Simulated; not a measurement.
All numbers below come from an electronic-structure code, DFT PBE, scalar-relativistic, plane waves, PAW. All cells share a 420 eV cutoff and Γ-centred k meshes spaced about 0.3 Å⁻¹ or finer (0.25 for metals, 2π included). No spin polarisation.

Relaxed forms of LiLaCdAs2:

Cell 1.

```
CELL_PARAMETERS angstrom
4.43117 0.00000 0.00000
-2.21558 3.83750 0.00000
0.00000 0.00000 7.14768
ATOMIC_POSITIONS crystal
Li 0.00000 0.00000 0.36772
La 0.33333 0.66667 0.01005
Cd 0.66667 0.33333 0.61828
As 0.66667 0.33333 0.24243
As 0.00000 0.00000 0.76152
```

Cell 2.

```
CELL_PARAMETERS angstrom
-2.05480 2.05480 6.59591
2.05480 -2.05480 6.59591
2.05480 2.05480 -6.59591
ATOMIC_POSITIONS crystal
Li 0.75000 0.25000 0.50000
La 0.00000 0.00000 0.00000
Cd 0.25000 0.75000 0.50000
As 0.61352 0.61352 0.00000
As 0.38648 0.38648 0.00000
```

Task: Order them by Kohn–Sham gap, widest first, and say which is lowest in energy.

Result: Gaps on the mesh: 0.92 eV for cell 1, none for cell 2. Lowest in energy is cell 1; cell 2 lies 112 meV/atom higher. The lowest form also has the widest gap. Counting As atoms around Cd, La and Li (those within 1.25 times the shortest such distance or 1.15 times the sum of covalent radii): cell 1 (P3m1, 24.3 Å³/atom) has Li 4, La 6, Cd 4; cell 2 (I-4m2, 22.3 Å³/atom) has Li 4, La 8, Cd 4.

Gaps are read on each cell's k mesh and can be smaller between its points; Kohn–Sham gaps at this level usually fall short of measured ones, and a small gap can close altogether. With atoms moved at random, cell 1 came back. Cell 2 had no clear such test and can be a saddle point. Some candidate types were left out of the draw beforehand, so a known form may be missing.

Wall-clock times, where recorded: PBE cell relaxation (2 runs, 5 atoms), 41 s to 2.7 min each on one thread; PBE phonon run, 7.3 min on 3 threads. They ran on Intel Xeon at 2.7 GHz. Launch command of the longest: `dft run input.yaml --threads 3 --pin off --max-ram 7680MiB --backend cpu --events-out ev --progress --plain --runs-dir out`. This isn't a like-for-like benchmark. The hosts were shared, so the times are rough. The program was a development build.
